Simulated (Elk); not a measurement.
A run of Elk 11.2.3 (patched build):

File elk.in:

```
tasks
  0
  21
  10

xctype
  3

rgkmax
  8.0

gmaxvr
  14.0

lmaxapw
  9

lmaxo
  8

nrmtscf
  1.5

nempty
  12

epspot
  1e-06

epsengy
  1e-05

maxscl
  120

stype
  0

swidth
  0.001837466

spinpol
  .true.

reducebf
  0.5

wplot
  200 100 1
  -0.6 0.5

plot1d
  3 80
  0.0 0.0 0.0
  0.5 0.0 0.0
  0.5 0.1909776756 -0.1909776756

sppath
  './'

avec
  4.19254653127 2.42056786197 12.67564719681
  -4.19254653127 2.42056786197 12.67564719681
  0.00000000000 -4.84113574284 12.67564719681

atoms
  2
  'Pr.in'
  1
  0.0000000000 0.0000000000 0.0000000000   0.000 0.000 2.000
  'Te.in'
  2
  0.2520000000 0.2520000000 0.2520000000   0.000 0.000 0.000
  0.7480000000 0.7480000000 0.7480000000   0.000 0.000 0.000

ngridk
  5 5 5
```

Contents of Pr.in:

```
 'Pr'                                       : spsymb
 'praseodymium'                             : spname
  -59.0000                                  : spzn
   256858.9328                              : spmass
  0.260378E-06    2.8000    59.7883    700    : rminsp, rmt, rmaxsp, nrmt
  19                                        : nstsp
   1   0   1   2.00000  T                   : nsp, lsp, ksp, occsp, spcore
   2   0   1   2.00000  T
   2   1   1   2.00000  T
   2   1   2   4.00000  T
   3   0   1   2.00000  T
   3   1   1   2.00000  T
   3   1   2   4.00000  T
   3   2   2   4.00000  T
   3   2   3   6.00000  T
   4   0   1   2.00000  T
   4   1   1   2.00000  T
   4   1   2   4.00000  T
   4   2   2   4.00000  T
   4   2   3   6.00000  T
   4   3   3   3.00000  F
   5   0   1   2.00000  F
   5   1   1   2.00000  F
   5   1   2   4.00000  F
   6   0   1   2.00000  F
   1                                        : apword
    0.1500   0  F                           : apwe0, apwdm, apwve
   0                                        : nlx
   6                                        : nlorb
   0   2                                    : lorbl, lorbord
    0.1500   0  F                           : lorbe0, lorbdm, lorbve
    0.1500   1  F
   1   2                                    : lorbl, lorbord
    0.1500   0  F                           : lorbe0, lorbdm, lorbve
    0.1500   1  F
   2   2                                    : lorbl, lorbord
    0.1500   0  F                           : lorbe0, lorbdm, lorbve
    0.1500   1  F
   3   2                                    : lorbl, lorbord
    0.1500   0  F                           : lorbe0, lorbdm, lorbve
    0.1500   1  F
   0   2                                    : lorbl, lorbord
    0.1500   0  F                           : lorbe0, lorbdm, lorbve
   -1.4342   0  T
   1   2                                    : lorbl, lorbord
    0.1500   0  F                           : lorbe0, lorbdm, lorbve
   -0.7585   0  T
```

Te.in

```
 'Te'                                       : spsymb
 'tellurium'                                : spname
  -52.0000                                  : spzn
   232600.5708                              : spmass
  0.277350E-06    2.6000    40.9670    600    : rminsp, rmt, rmaxsp, nrmt
  17                                        : nstsp
   1   0   1   2.00000  T                   : nsp, lsp, ksp, occsp, spcore
   2   0   1   2.00000  T
   2   1   1   2.00000  T
   2   1   2   4.00000  T
   3   0   1   2.00000  T
   3   1   1   2.00000  T
   3   1   2   4.00000  T
   3   2   2   4.00000  T
   3   2   3   6.00000  T
   4   0   1   2.00000  T
   4   1   1   2.00000  T
   4   1   2   4.00000  T
   4   2   2   4.00000  F
   4   2   3   6.00000  F
   5   0   1   2.00000  F
   5   1   1   2.00000  F
   5   1   2   2.00000  F
   1                                        : apword
    0.1500   0  F                           : apwe0, apwdm, apwve
   0                                        : nlx
   5                                        : nlorb
   0   2                                    : lorbl, lorbord
    0.1500   0  F                           : lorbe0, lorbdm, lorbve
    0.1500   1  F
   1   2                                    : lorbl, lorbord
    0.1500   0  F                           : lorbe0, lorbdm, lorbve
    0.1500   1  F
   2   2                                    : lorbl, lorbord
    0.1500   0  F                           : lorbe0, lorbdm, lorbve
    0.1500   1  F
   2   2                                    : lorbl, lorbord
    0.1500   0  F                           : lorbe0, lorbdm, lorbve
   -1.5022   0  T
   0   2                                    : lorbl, lorbord
    0.1500   0  F                           : lorbe0, lorbdm, lorbve
   -0.5594   0  T
```

Potentials or basis: APW+lo.

Command:

```bash
$ OMP_NUM_THREADS=4 elk
```

Hardware: 4 threads of Arm Neoverse N1 (shared host).

Q: Estimate the wall time of this run.

A: Run time: 7.4 min on 4 threads of Arm Neoverse N1, with other jobs on the host, peak memory 0.84 GiB. Counts: scf iterations 46, k points 19, basis 412.
